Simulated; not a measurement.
A run on a WSe2 bilayer, stacking AB' left the output below. The cell was relaxed beforehand with r2SCAN+rVV10.

The cell:
```xyz
6
Lattice="3.2981 0.0000 0.0000 -1.6491 2.8563 0.0000 0.0000 0.0000 44.8156" Properties=species:S:1:pos:R:3 pbc="T T F"
W     0.0000    1.9042   10.4148
Se    1.6491    0.9521   12.0808
Se    1.6491    0.9521    8.7498
W     0.0000    0.0000   17.5852
Se    1.6491    0.9521   19.2502
Se    1.6491    0.9521   15.9192
```
Periodic in the plane only; c spans the vacuum.

Output, abridged:
```
scf.n_extra_bands = 5 over 46 filled bands (N_el = 92.0): the run solves 51 bands
Crystal: 6 atoms, lattice volume = 422.180 Å³
Basis set: ecut = 420 eV, 8393 PW (Γ)
Symmetry: 12 space group operations
Space group: P-3m1 (ITA 164)
k-points: 19 of 144
preconditioner: auto → Resta (q_TF=auto, 2.116 Å⁻¹)  ε∞=2.9  [insulator: Δε(μ)=1.598 eV  σ=0.020 eV  ℏωp=10.8 eV]
Free energy (F): -42649.276300 eV
Fermi energy:    -4.317578 eV
--- Per-component energies (eV) ---
  E_band       = -3314.475965
  E_kinetic    = 1378.917615
  E_local      = -561125.144899
  E_nonlocal   = -2379.862252
  E_hartree    = 279530.266280
  E_xc         = -952.773451
  E_vxc        = -873.105902
  E_paw        = -24771.059670
  E_vpaw       = 624.227756
  E_ewald      = 265670.382562
--- Forces (eV/Å), atoms counted from 1 ---
  atom   1  W       0.00000      0.00000    -0.00856
  atom   2  Se      0.00000      0.00000      0.29597
  atom   3  Se      0.00000      0.00000    -0.37500
  atom   4  W       0.00000      0.00000      0.00856
  atom   5  Se      0.00000      0.00000      0.37500
  atom   6  Se      0.00000      0.00000    -0.29597
--- 2D stress c σ (N/m, compression-positive) ---
        3.578149       0.000000       0.000000
        0.000000       3.578149       0.000000
        0.000000       0.000000       0.000000
  P = ½ c Tr σ = 3.5781 N/m
--- Band table (eV; the first three rows and the last of 19) ---
  k-point 0: bands = […, -6.3520, -6.3520, -6.3447, -6.3447, -5.5714, -5.1816, -2.1416, -2.1416, -2.1108, -2.1108, …]
  k-point 1: bands = […, -6.5291, -6.5211, -6.3722, -6.2037, -5.5836, -5.2430, -2.4584, -2.3649, -2.3607, -2.2385, …]
  k-point 2: bands = […, -6.9431, -6.9340, -6.5718, -6.2653, -5.7194, -5.5117, -3.0853, -2.8101, -2.5820, -2.4109, …]
  k-point 18: bands = […, -8.3980, -8.3980, -7.5897, -7.2846, -5.1034, -5.1034, -3.5093, -3.5093, -2.2448, -2.2448, …]
```

**Question.** Reconstruct the input, leaving the band path aside.

**Answer.**
```yaml
crystal:
  # lattice and atoms as above
  periodic: [true, true, false]
kpoints:
  mp_grid: { grid: [12, 12, 1] }
hamiltonian:
  xc: pbe
scf:
  occupations: { method: fermi_dirac, width: 0.02 }
  n_extra_bands: 5
output:
  forces: true
  stress: true
  eigenvalues: true
```
A stress in N/m and a mesh with one point along c mark a sheet. A single point prints forces and stress when the output block asks for them. The lines shown narrow the functional down without fixing it; this is the one that was run. This is the file that was run; thresholds and some counts can't be read off the log exactly.

Command: `dft run input.yaml --threads 2 --pin off --max-ram 29491MiB --backend cpu --events-out ev --progress --plain --runs-dir out`. It took 18 s on 2 threads of AMD EPYC 7R13 Processor (Zen 3), on a shared host, load about 0.8 per core; peak host memory 0.97 GiB.

The calculation is spin-unpolarised, and the structure need not be a phase that has been made.

Spin-orbit coupling is left out, which matters wherever the heavy atoms make up the band edges.
